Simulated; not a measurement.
**Structure optimisation: iron, simple cubic**

Computed with DFT, BLYP, plane waves (420 eV) with PAW, scalar-relativistic. The PAW files were generated under PBE, with cores re-solved for the functional.

k-point mesh 13×13×13, Fermi-Dirac smearing 0.05 eV, starting moments 2.50 μB. Cell and atoms relax.

Starting structure:

```
CELL_PARAMETERS angstrom
2.33426 0.00000 0.00000
0.00000 2.33426 0.00000
0.00000 0.00000 2.33426
ATOMIC_POSITIONS crystal
Fe 0.00000 0.00000 0.00000
```

Task: What cell does the relaxation end in?

Result: Pm-3m (spin ignored) with a = 2.406 Å; 13.93 Å³ per atom against 12.72 at the start (9.6 %).

Task: How much energy does the relaxation gain?

Result: 46.1 meV per atom.

Task: Which magnetic state does it end in?

Result: ferromagnetic, net 2.44 μB per atom; moments 2.41 μB.

Time and hardware: the BLYP relaxation behind this needed 9.8 s (wall time) on 2 threads of Arm Neoverse V1. The host was shared, so the time is rough. The program was a development build.
